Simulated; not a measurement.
Computed with DFT PBE, scalar-relativistic, plane waves, PAW. All cells share a 420 eV cutoff and Γ-centred k meshes spaced at most about 0.3 Å⁻¹ (about 0.25 or finer for metals, 2π included). No spin polarisation.

All energies are static (0 K, no zero-point motion).

Problem. Order these relaxed structures of BaSb3F by energy, lowest first, with the energy over the lowest of them.
1.

```
Ba Sb F
1.0
     5.15818    0.00000    0.00000
     0.00000    5.15818    0.00000
     0.00000    0.00000    5.15818
Ba Sb F
1 3 1
Cartesian
  0.0000 0.0000 0.0000
  0.0000 2.5791 2.5791
  2.5791 0.0000 2.5791
  2.5791 2.5791 0.0000
  2.5791 2.5791 2.5791
```

2.

```
Ba Sb F
1.0
     3.85202    2.22397    3.12666
    -3.85202    2.22397    3.12666
     0.00000   -4.44793    3.12666
Ba Sb F
1 3 1
Direct
  0.94627 0.94627 0.94627
  0.43641 0.43641 0.06321
  0.43641 0.06321 0.43641
  0.06321 0.43641 0.43641
  0.69569 0.69569 0.69569
```

3.

```
Ba Sb F
1.0
     4.54178    0.00000    0.00000
     0.00000    4.54178    0.00000
     0.00000    0.00000    8.11359
Ba Sb F
1 3 1
Direct
  0.00000 0.00000 0.74354
  0.50000 0.00000 0.40135
  0.00000 0.50000 0.40135
  0.50000 0.50000 0.16630
  0.50000 0.50000 0.77594
```

Solution. 2 (0 meV/atom), 3 (13 meV/atom), 1 (235 meV/atom). Forms: cell 2 R3m; cell 3 P4mm; cell 1 antiperovskite type, Pm-3m. Cell 2 holds Sb–Sb units of three or more atoms (shortest 2.88 Å); cell 3 holds Sb–Sb nets (shortest 2.97 Å) (bonds between like non-metal atoms; other contacts aren't counted). All come from invented guesses.

The k mesh leaves some 4 meV/atom of noise in the energy of each metallic cell. Spin–orbit coupling, which can matter for Sb, is left out. Cells relaxed within their symmetry can be saddle points. Some candidate types were left out of the draw beforehand, so a known form may be missing.
